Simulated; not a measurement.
# How the functional changes GdB₆ (CaB6-type start)

The compound was started in one structure type and brought to zero pressure at each level (plane-wave PAW code unnamed, Gaussian smearing of 0.05 eV, scalar-relativistic unless SOC, spin–orbit coupling, is named). PBE+U (6 eV): U_eff = 6 eV on Gd 4f.

Whether the compound forms in this structure isn't claimed.

The cell at PBE (neighbours within 15 % of each site's shortest distance, so a longer bond may be listed from one end only): It takes space group Pm-3m (No. 221, cubic). The conventional cell has a = 4.113 Å, b = 4.113 Å, c = 4.113 Å, α = 90.00°, β = 90.00°, γ = 90.00°. Around Gd (site symmetry m-3m) lie 24 B at 3.02 Å. Around B (site symmetry 4mm) lie 5 B at 1.64 to 1.75 Å.

```csv
level,cutoff (eV),k-mesh,final group,a (Å),V (Å³/atom),gap (eV),B0 (GPa),E_f (eV/atom),largest moment (μB),moments
PBE,420,8×8×8,Pm-3m,4.113,9.94,metal,168,-0.46,6.76,parallel
PBE+U (6 eV)†,420,6×6×6,Pm-3m,4.110,9.92,metal,172,–,7.05,parallel
```

Volumes against PBE: PBE+U (6 eV) −0.2 %. With the Hubbard U the volume changes by −0.2 %, the largest moment goes from 6.76 to 7.05 μB and no gap opens.

† A lower electronic state or magnetic order may exist, which would shift these entries. The magnetic order is the one that the runs kept or chose among a few; it needn't be the lowest. Without a U the 4f levels of Gd lie too near the Fermi level. The heavy elements are treated without spin–orbit coupling. E_f is the formation energy from the elements run alike, at 0 K, without zero-point energy; it is good to about 0.01 eV/atom as a calculation, less where an element has an open f shell.

All runs used the PAW datasets of the set soft_2.

Cost: 16 of the runs behind this (inputs of 7 atoms) needed 3.4 to 18 s of wall time each (median 6.4 s), on 4 threads of Arm Neoverse V1 or Intel Xeon 6975P-C (Granite Rapids). For example: PBE relaxation (7 runs), 3.4 to 4.9 s each; PBE+U relaxation (7 runs), 6.3 to 8.1 s each. Launch command: `dft run input.yaml --threads 4 --pin off --max-ram 8192MiB --backend cpu --events-out ev --progress --plain --runs-dir out`. Each time covers all that its run computed. The hosts were shared, so the times are rough. The program was a development build.
